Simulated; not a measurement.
**Calculated with an electronic-structure code: MnO, relaxation**

The command:

```bash
dft run input.yaml --threads 2 --pin off --max-ram 4096MiB --backend cpu --events-out ev --progress --plain --runs-dir out
```

The input file (plane waves):

```yaml
crystal:
  lattice:
    - [4.42054262, 2.21027131, 2.21027131]
    - [2.21027131, 4.42054262, 2.21027131]
    - [2.21027131, 2.21027131, 4.42054262]
  atoms:
    - { symbol: Mn, position: [0.0, 0.0, 0.0], spin: 5.0 }
    - { symbol: Mn, position: [0.5, 0.5, 0.5], spin: -5.0 }
    - { symbol: O, position: [0.25, 0.25, 0.25] }
    - { symbol: O, position: [0.75, 0.75, 0.75] }
kpoints:
  mp_grid: { grid: [7, 7, 7], shift: [0, 0, 0] }
magnetization:
  spin_polarized: true
scf:
  occupations: { method: fermi_dirac }
  lower_state_search: "off"
hamiltonian:
  pseudopotentials: { kind: paw }
  xc: pbe
basis:
  ecutwfc: 420
  fft_grid_basis: typed
relax:
  max_steps: 60
  cell: { p_target: 0.0 }
  f_tol: 0.03
output:
  forces: true
  stress: true
  eigenvalues: true
  bader: true
  populations: true
  elf: true
  write_potential: true
  volumetric_format: npy
  dos:
    e_range: [-12, 8]
    de: 0.05
    projected: { site_lists: { Mn: [Mn], O: [O] } }
checkpoint:
  read: saved_state
```

Origin of the cell: a known structure type with other elements, at an estimated volume, so it need not be a known compound.

The smearing width isn't typed, so it takes its default of 0.1 eV.

The saved state is a converged single point of the same cell, with its larger moments on Mn1 up, Mn2 down.

Steps («new basis» is an SCF on plane waves selected anew at the same cell):

| step | ΔF (meV/atom) | max force component (eV/Å) | P (GPa) | volume (Å³) | SCF iterations | step was |
| --- | --- | --- | --- | --- | --- | --- |
| 1 | 0.0 | 0.000 | 1.87 | 43.19 | 7 | accepted |
| 2 | -5.7 | 0.000 | 0.00 | 43.52 | 6 | accepted |
| 3 | -5.7 | 0.000 | 0.01 | 43.52 | 4 | accepted |
| 4 | -6.4 | 0.000 | 0.09 | 43.52 | 8 | new basis |
| 5 | -6.4 | 0.000 | 0.02 | 43.53 | 4 | accepted |
| 6 | -6.4 | 0.000 | 0.02 | 43.53 | 6 | new basis |

Step 1, with forces in eV/Å:

```xyz
4
Lattice="4.421 2.210 2.210 2.210 4.421 2.210 2.210 2.210 4.421" Properties=species:S:1:pos:R:3:forces:R:3 pbc="T T T" step=1
Mn    0.000    0.000    0.000    0.000    0.000    0.000
Mn    4.421    4.421    4.421    0.000    0.000    0.000
O     2.210    2.210    2.210    0.000    0.000    0.000
O     6.631    6.631    6.631    0.000    0.000    0.000
```

Step 6, with forces in eV/Å:

```xyz
4
Lattice="4.366 2.115 2.115 2.115 4.366 2.115 2.115 2.115 4.366" Properties=species:S:1:pos:R:3:forces:R:3 pbc="T T T" step=6
Mn    0.000    0.000    0.000    0.000    0.000    0.000
Mn    4.298    4.298    4.298    0.000    0.000    0.000
O     2.149    2.149    2.149    0.000    0.000    0.000
O     6.447    6.447    6.447    0.000    0.000    0.000
```

```yaml
Free_energy_lowered_by: 6.4 meV/atom
Volume_change: 0.79 %
Final_pressure: 0.02 GPa
Relaxation_steps_listed: 6
Site_moments_at_the_end_small_spheres_which_read_low: Mn1 +4.0, Mn2 -4.0 μB
Total_moment: 0.00 μB
```

Caveats: the relaxation held the start's symmetry, so the end may be a saddle point.

The run took 40 s on 2 threads of Arm Neoverse V1, with other jobs on the host, peak memory 0.45 GiB, from a saved density.
